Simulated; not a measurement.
The calculation used an electronic-structure code, DFT PBE, scalar-relativistic, plane waves, PAW. All cells share a 420 eV cutoff and Γ-centred k meshes spaced at most about 0.3 Å⁻¹ (about 0.25 or finer for metals, 2π included). No spin polarisation in the final relaxations.

Temperature and zero-point effects are left out. All come from trial cells, and lower structures may exist.

Question: Order these relaxed structures of CdSi2 by energy, lowest first, with the energy over the lowest of them.
A.

```
CELL_PARAMETERS angstrom
-1.74274 1.74274 4.90491
1.74274 -1.74274 4.90491
1.74274 1.74274 -4.90491
ATOMIC_POSITIONS crystal
Cd 0.00000 0.00000 0.00000
Si 0.75000 0.25000 0.50000
Si 0.25000 0.75000 0.50000
```

B.

```
CELL_PARAMETERS angstrom
3.76629 0.00000 0.00000
-1.88314 3.26170 0.00000
0.00000 0.00000 10.33764
ATOMIC_POSITIONS crystal
Cd 0.33333 0.66667 0.25000
Cd 0.66667 0.33333 0.75000
Si 0.33333 0.66667 0.95434
Si 0.66667 0.33333 0.04566
Si 0.66667 0.33333 0.45434
Si 0.33333 0.66667 0.54566
```

C.

```
CELL_PARAMETERS angstrom
4.89229 0.00000 0.00000
-2.44614 4.23685 0.00000
0.00000 0.00000 2.67475
ATOMIC_POSITIONS crystal
Cd 0.00000 0.00000 0.00000
Si 0.33333 0.66667 0.00000
Si 0.66667 0.33333 0.00000
```

D.

```
CELL_PARAMETERS angstrom
0.00000 3.78789 3.78789
3.78789 0.00000 3.78789
3.78789 3.78789 0.00000
ATOMIC_POSITIONS crystal
Cd 0.75000 0.75000 0.75000
Cd 0.50000 0.50000 0.50000
Si 0.12500 0.62500 0.12500
Si 0.12500 0.12500 0.62500
Si 0.62500 0.12500 0.12500
Si 0.12500 0.12500 0.12500
```

Answer: B (0 meV/atom), A (83 meV/atom), D (184 meV/atom), C (198 meV/atom). Forms: B P6_3/mmc; A I4/mmm; D cubic Laves (C15) type, Fd-3m; C P6/mmm. Counting Si atoms around Cd (those within 1.25 times the shortest such distance or 1.15 times the sum of covalent radii; the shortest distance is added where it exceeds 1.18 times the sum of covalent radii): B has Cd 8 from 3.0 Å; A has Cd 8; D has Cd 12 from 3.1 Å; C has Cd 6. B holds Si–Si nets (shortest 2.37 Å); A holds Si–Si nets (shortest 2.46 Å) (bonds between like non-metal atoms; other contacts aren't counted). Even the lowest lies +0.30 eV/atom against the elements.

The k mesh leaves some 4 meV/atom of noise in the energy of each metallic cell. Cells relaxed within their symmetry can be saddle points. Some structure types and database cells were kept out of the candidates from the start, so a known form may be missing.

Cost: 4 of the runs behind this (PBE cell relaxation; inputs of 3 to 6 atoms) needed 17 s to 2 min of wall time each, on one thread of Arm Neoverse V2. Launch command: `dft run input.yaml --threads 1 --pin off --max-ram 2560MiB --backend cpu --events-out ev --progress --plain --runs-dir out`. The hosts were shared, and the program was a development build.
